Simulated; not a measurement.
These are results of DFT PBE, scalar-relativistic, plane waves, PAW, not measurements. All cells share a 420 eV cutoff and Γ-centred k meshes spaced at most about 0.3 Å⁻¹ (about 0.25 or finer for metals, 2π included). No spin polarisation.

The zero of energy is the elements' standard structures at the same level (F₂ as a molecule); no fitted shifts are applied.

These are static total energies at zero pressure. Only the structures computed here compete, so a lower one can exist.

A search for Sc3SiF gave 8 distinct relaxed structures. Coordination counts Sc or Si atoms around F (for each partner element, those within 1.25 times its shortest distance or 1.15 times the sum of covalent radii, where it is the nearest in units of that sum or under 1.3). Cells relaxed within their symmetry can be saddle points.

**Question.** Which structure of Sc3SiF came out lowest?

**Answer.** The one with space group P6_3/mmc (No. 194), reached from: TlCoCl3 type (P6_3/mmc). It has a = 6.285 Å, c = 4.853 Å, 16.6 Å³/atom, no gap on the mesh. Sc has 2 F at 2.31 Å, 2 Sc at 2.87 Å, 2 Si at 2.94 Å, 4 Sc at 3.12 Å and 2 Si at 3.15 Å; Si is surrounded by 6 Sc at 2.94 Å and 6 Sc at 3.15 Å; F has 6 Sc at 2.31 Å and 2 F at 2.43 Å. Its energy over the elements is −1.18 eV/atom. Whether it is stable depends on the other phases of the system, which aren't compared here. An observed structure of this formula, if there is one, may be missing.

```cif
data_structure
_symmetry_space_group_name_H-M 'P6_3/mmc'
_symmetry_Int_Tables_number 194
_cell_length_a 6.2855
_cell_length_b 6.2855
_cell_length_c 4.8532
_cell_angle_alpha 90.000
_cell_angle_beta 90.000
_cell_angle_gamma 120.000
_cell_volume 166.05
loop_
_atom_site_label
_atom_site_type_symbol
_atom_site_symmetry_multiplicity
_atom_site_Wyckoff_symbol
_atom_site_fract_x
_atom_site_fract_y
_atom_site_fract_z
_atom_site_occupancy
Sc1 Sc 6 h 0.81913 0.63826 0.25000 1
Si1 Si 2 c 0.33333 0.66667 0.25000 1
F1 F 2 a 0.00000 0.00000 0.50000 1
```

**Question.** How much higher is the P4mm structure with 17.0 Å³/atom and coordination F 6 (reached from: a relaxed cell, shaken at random and relaxed again)?

**Answer.** 178 meV/atom. It has no gap on its mesh.

**Question.** How much higher is the P4mm structure with 26.0 Å³/atom and coordination F 4 (reached from: random cell)?

**Answer.** 0.50 eV/atom. It has no gap on its mesh.

Some candidate types were left out of the draw beforehand, so a known form may be missing.
